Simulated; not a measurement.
The calculation used DFT PBE, scalar-relativistic, plane waves, PAW. All cells share a 420 eV cutoff and Γ-centred k meshes spaced about 0.3 Å⁻¹ or finer (0.25 for metals, 2π included). No spin polarisation.

Temperature and zero-point effects are left out.

Two forms of Sr4Yb were relaxed alike.

A.

```xyz
10
Lattice="6.4240 0.0000 0.0000 0.0000 6.4240 0.0000 0.0000 0.0000 14.1157" Properties=species:S:1:pos:R:3 pbc="T T T"
Sr    0.0000    0.0000    0.0000
Sr    3.2120    3.2120    0.0000
Sr    0.0000    3.2120    6.9244
Sr    3.2120    0.0000    7.1913
Sr    0.0000    0.0000    4.3753
Sr    3.2120    3.2120    4.3753
Sr    3.2120    3.2120    9.7404
Sr    0.0000    0.0000    9.7404
Yb    0.0000    3.2120    2.3103
Yb    3.2120    0.0000   11.8055
```

B.

```xyz
5
Lattice="8.0865 0.0000 0.0000 0.0000 8.0865 0.0000 0.0000 0.0000 4.0104" Properties=species:S:1:pos:R:3 pbc="T T T"
Sr    5.0941    1.6691    0.7631
Sr    2.9924    6.4174    0.7631
Sr    1.6691    2.9924    3.2473
Sr    6.4174    5.0941    3.2473
Yb    0.0000    0.0000    2.0052
```

Question: Which would you expect to be lower, and how large is the difference?

Answer: A is lower, by 7 meV/atom. A has space group P4/nmm (No. 129), 58.3 Å³/atom and no gap on its mesh; B has space group P-4 (No. 81), 52.4 Å³/atom and no gap. Counting all near atoms (those within 1.25 times the shortest distance at each site; a plus sign parts nearer from farther groups; a slash parts the counts of unlike sites), A has Sr 4+6/11/13, Yb 8+1 and B has Sr 9, Yb 4+6. The lower one is the more open, so pressure narrows the difference. Even the lower one lies +0.23 eV/atom against the reference forms of the elements (uncorrected), so neither is stable at this level. In A, Sr on a site of symmetry -4m2 is surrounded by 4 Yb at 3.96 Å and 6 Sr at 4.38–4.54 Å; Sr on a site of symmetry 4mm is surrounded by 8 Sr at 4.10–4.27 Å, 4 Sr at 4.55 Å and 1 Yb at 4.61 Å; Yb is surrounded by 8 Sr at 3.82–3.96 Å and 1 Sr at 4.61 Å; 1 more site not described. In B, Sr has 1 Yb at 3.64 Å, 5 Sr at 3.94–4.01 Å, 1 Yb at 4.41 Å and 2 Sr at 4.43 Å; Yb is surrounded by 4 Sr at 3.64 Å, 2 Yb at 4.01 Å and 4 Sr at 4.41 Å. Both come from trial cells of a structure search, whose lowest cell (P4/mcc, 53.2 Å³/atom) lies 116 meV/atom below the lower of the two.

For metals, differences of a few meV/atom aren't resolved. A magnetic state wasn't ruled out in cells without spin, among them P-4. The 4f shell of Yb is treated without a Hubbard U. Trial moments fell under 0.15 μB along the way in P-4; another start might hold them. Cells relaxed within their symmetry can be saddle points. Some structure types and database cells were kept out of the candidates from the start, so a known form may be missing.

Wall-clock times, where recorded: PBE single point (5 atoms), 2.7 min; PBE cell relaxation (3 runs, 5 to 10 atoms), 3.9 to 12 min each. They ran on one thread of Intel Xeon at 2.5 GHz (Skylake/Cascade Lake). Launch command: `dft run input.yaml --threads 1 --pin off --max-ram 2560MiB --backend cpu --events-out ev --progress --plain --runs-dir out`. The times give a sense of scale, and aren't a controlled comparison. The hosts were shared, so the times are rough. The program was a development build.
